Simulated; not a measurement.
A trial form of ZnCd3Se3S

All numbers below come from DFT PBE, scalar-relativistic, plane waves, PAW. Cutoff 420 eV, Gaussian smearing, Γ-centred meshes. Cell and atoms relax first on a coarse mesh, the cell is then made exact in the group found at 0.06 to 0.08 Å, and last on a converged mesh; the steps can't lower the symmetry of their start. No spin polarisation.

The guess for ZnCd3Se3S was proposed by analogy with related compounds (R3m, No. 160). Its size is a guess.

```cif
data_structure
_symmetry_space_group_name_H-M 'R3m:H'
_symmetry_Int_Tables_number 160
_cell_length_a 8.3400
_cell_length_b 8.3400
_cell_length_c 10.2200
_cell_angle_alpha 90.000
_cell_angle_beta 90.000
_cell_angle_gamma 120.000
_cell_volume 615.62
loop_
_atom_site_label
_atom_site_type_symbol
_atom_site_symmetry_multiplicity
_atom_site_Wyckoff_symbol
_atom_site_fract_x
_atom_site_fract_y
_atom_site_fract_z
_atom_site_occupancy
Zn1 Zn 3 a 0.00000 0.00000 0.00000 1
Cd1 Cd 9 b 0.50000 0.50000 0.00000 1
Se1 Se 9 b 0.16666 0.83334 0.08334 1
S1 S 3 a 0.33333 0.66667 0.41667 1
```

Formation energies are uncorrected and refer to the elements' standard structures at the same level.

Task: Which structure results?

Result: The symmetry stays R3m (No. 160). The volume per atom grows by 5.7 %, from 25.7 to 27.1 Å³. The shortest distance goes from 2.55 Å (Cd–S, Cd–Se and Zn–S) to 2.39 Å (Zn–S). Conventional cell: a = 8.511 Å, c = 10.376 Å. Zn has 1 S at 2.39 Å and 3 Se at 2.50 Å; Cd is surrounded by 1 S at 2.59 Å and 3 Se at 2.66–2.67 Å; Se is surrounded by 1 Zn at 2.50 Å and 3 Cd at 2.66–2.67 Å; S is surrounded by 1 Zn at 2.39 Å and 3 Cd at 2.59 Å.

```
CELL_PARAMETERS angstrom
4.25565 2.45700 3.45863
-4.25565 2.45700 3.45863
0.00000 -4.91400 3.45863
ATOMIC_POSITIONS crystal
Zn 0.99192 0.99192 0.99192
Cd 0.50646 0.99604 0.50646
Cd 0.99604 0.50646 0.50646
Cd 0.50646 0.50646 0.99604
Se 0.23749 0.76242 0.23749
Se 0.76242 0.23749 0.23749
Se 0.23749 0.23749 0.76242
S 0.76173 0.76173 0.76173
```

Task: How does it come out in energy, and is it a metal?

Result: The formation energy is −0.651 eV/atom and the gap on the 6×6×6 mesh of the 8-atom cell is 0.70 eV.

It lies below the elements, which doesn't yet make it stable against other compounds or structures.

The last run used Gaussian smearing of 0.02 eV. Kohn–Sham gaps at this level usually fall short of measured ones. The reference forms of S and Se are held partly by dispersion forces, which this level lacks. A later test with randomly moved atoms came back to the same energy, though modes that don't fit the test's cell weren't probed.

Cost: of two of the runs behind this (PBE cell relaxation; inputs of 8 atoms), the shorter took 18 s of wall time and the longer 4.1 min, on one thread of Intel Xeon Platinum 8259CL (Skylake/Cascade Lake). Launch command: `dft run input.yaml --threads 1 --pin off --max-ram 2560MiB --backend cpu --events-out ev --progress --plain --runs-dir out`. The hosts were shared, so the times are rough. The program was a development build.
